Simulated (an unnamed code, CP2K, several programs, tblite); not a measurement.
Energy against volume for In2AsN as one 4-atom ordering (P3m1) on the wurtzite lattice, at fixed shape and fractional coordinates, computed by several methods (PBE and r2SCAN, where shown, with plane waves in the unnamed code); the cell shown is that of r2SCAN. With free coordinates or axes held, a curve is too stiff, and on another method's shape its minimum isn't the method's own volume. It is trigonal, P3m1 (No. 156); a = 3.886 Å, c = 6.572 Å in the conventional setting, 21.48 Å³ an atom. N has 4 In at 2.17–2.31 Å; As has 4 In at 2.54–2.65 Å; In has 1 N at 2.17 Å and 3 As at 2.54 Å; In has 3 N at 2.31 Å and 1 As at 2.65 Å. All values are calculated for a non-magnetic cell, which may be hypothetical. Energies count from each curve's lowest point; fits are third-order Birch-Murnaghan.

```
N As In
1.0
     3.88573    0.00000    0.00000
    -1.94286    3.36514    0.00000
     0.00000    0.00000    6.57232
N As In
1 1 2
Cartesian
  1.9429 1.1217 0.0126
  0.0000 2.2434 3.2196
  1.9429 1.1217 4.4186
  0.0000 2.2434 0.5646
```

Problem. PBE, on the shape of its own relaxed cell, gives
```
V (Å³/atom)  E (meV/atom)
     20.910         20.17
     21.578          4.74
     22.245          0.00
     22.912          4.25
     23.580         15.97
```
What equilibrium volume and bulk modulus follow?

Solution. V₀ = 22.24 Å³ an atom and B₀ = 72 GPa.

PBE/DZVP (CP2K), on the shape of the cell shown:

| V (Å³/atom) | E (meV/atom) |
| --- | --- |
| 18.907 | 184.60 |
| 20.196 | 68.26 |
| 21.485 | 12.37 |
| 22.774 | 0.00 |
| 24.063 | 18.86 |

V₀ = 22.57 Å³ an atom and B₀ = 71 GPa.

Problem. PBE/SZV (CP2K), on the shape of the cell shown, gives
```csv
V (Å³/atom),E (meV/atom)
18.907,271.40
20.196,119.93
21.485,35.84
22.774,0.34
24.063,0.00
```
What equilibrium volume and bulk modulus follow?

Solution. V₀ = 23.42 Å³ an atom and B₀ = 67 GPa. The lowest point lies at an end of the range, so the fit is barely bracketed.

light PBE (260 eV and a coarse mesh), on the shape of the cell shown:
```
V (Å³/atom)  E (meV/atom)
     19.766         77.82
     20.626         39.12
     21.485          8.77
     22.344          0.00
     23.204         14.92
     24.063         39.27
```
The points scatter about the fit by more than 0.3 meV an atom, since at so low a cutoff the number of plane waves jumps with the volume, so no fit is quoted.

GFN2-xTB (tblite), on the shape of the cell shown, as a cluster of 72 atoms at the zone centre:
```csv
V (Å³/atom),E (meV/atom)
18.907,120.77
20.196,41.03
21.485,5.21
22.774,0.00
24.063,16.52
```
V₀ = 22.38 Å³ an atom and B₀ = 51 GPa.

Wall times, where recorded: PBE single point in the unnamed code (11 runs, 4 atoms), 1.2 to 3 s each on 2 threads. They ran on Arm Neoverse V1. Each time covers all that its run computed. The hosts were shared, and the unnamed code was a development build.
